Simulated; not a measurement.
## ThS in the rocksalt structure

Method: r²SCAN, scalar-relativistic; no spin polarisation; PAW, 500 eV, 10×10×10 k-mesh, Gaussian smearing of 0.05 eV. The datasets are the program's generated set soft_2.

```
CELL_PARAMETERS angstrom
0.00000 2.86079 2.86079
2.86079 0.00000 2.86079
2.86079 2.86079 0.00000
ATOMIC_POSITIONS crystal
Th 0.50000 0.50000 0.50000
S 0.00000 0.00000 0.00000
```

The start was a prototype's sites filled with these elements; the Crystallography Open Database holds the compound in this structure.

Cell and atoms are those of this level's equilibrium.

The cell has space group Fm-3m (read at 0.01 Å). In it the stress is 0.00, 0.00, 0.00, 0.00, 0.00, 0.00 GPa and the largest force component 0.000 eV/Å. Each change below starts from this cell, without further relaxation. Stress is in GPa, positive in compression, in the order xx, yy, zz, yz, xz, xy; energies are counted from the cell above and are free energies with the smearing's entropy, which match forces and stress in a metal.

Task: What happens when atom 2 (S) is moved by 0.05 Å along x?

Result: The energy changes by 10.0 meV per cell, and the force on it along the shift is -0.400 eV/Å (−F/u = 8.01 eV/Å²). Stress: 0.34, 0.00, 0.00, 0.00, 0.00, 0.00.
```
atom  Fx (eV/Å)     Fy     Fz
 Th1      0.400  0.000  0.000
  S2     -0.400  0.000  0.000
```
In a harmonic crystal the energy would rise by −½F·u = ½ × 8.01 × 0.05² eV = 10.0 meV, which matches.

Task: What stress follows from an engineering strain of 1 % in yy, atoms carried along?

Result: -0.28, -2.92, -0.28, 0.00, 0.00, 0.00 GPa; the energy changes by 4.4 meV per cell.
The change of the stress over the strain gives a clamped-atom stiffness of about 292 GPa for this component, a secant value that lies under the elastic constant in tension and over it in compression, by several per cent for each per cent of strain.
In a harmonic crystal the energy would rise by V(½Cε² − σ₀ε), with σ₀ the stress of the unstrained cell, = 4.3 meV, which matches.

Task: All atoms and the cell are disturbed at random:
```
CELL_PARAMETERS angstrom
0.02158 2.85324 2.85194
2.89008 0.02341 2.85011
2.93917 2.90050 -0.02567
ATOMIC_POSITIONS crystal
Th 0.52373 0.49830 0.47550
S 0.97627 0.00170 0.02450
```
Give the energy change, the stress and the forces.

Result: 153.0 meV per cell; stress -1.46, -0.73, 1.31, 0.01, 0.72, -0.13 GPa.
```
atom  Fx (eV/Å)      Fy      Fz
 Th1      1.056   0.065  -1.003
  S2     -1.056  -0.065   1.003
```

Scalar-relativistic only: spin–orbit splittings of the heavy atoms' levels are missing.

Timing: 4 timed runs behind this (r2SCAN single point; inputs of 2 atoms) took 4.3 to 32 s of wall time each, on 2 threads (processor not recorded). Launch command: `dft run input.yaml --threads 2 --pin off --max-ram 2662MiB --backend cpu --events-out ev --progress --plain --runs-dir out`. The program was a development build.
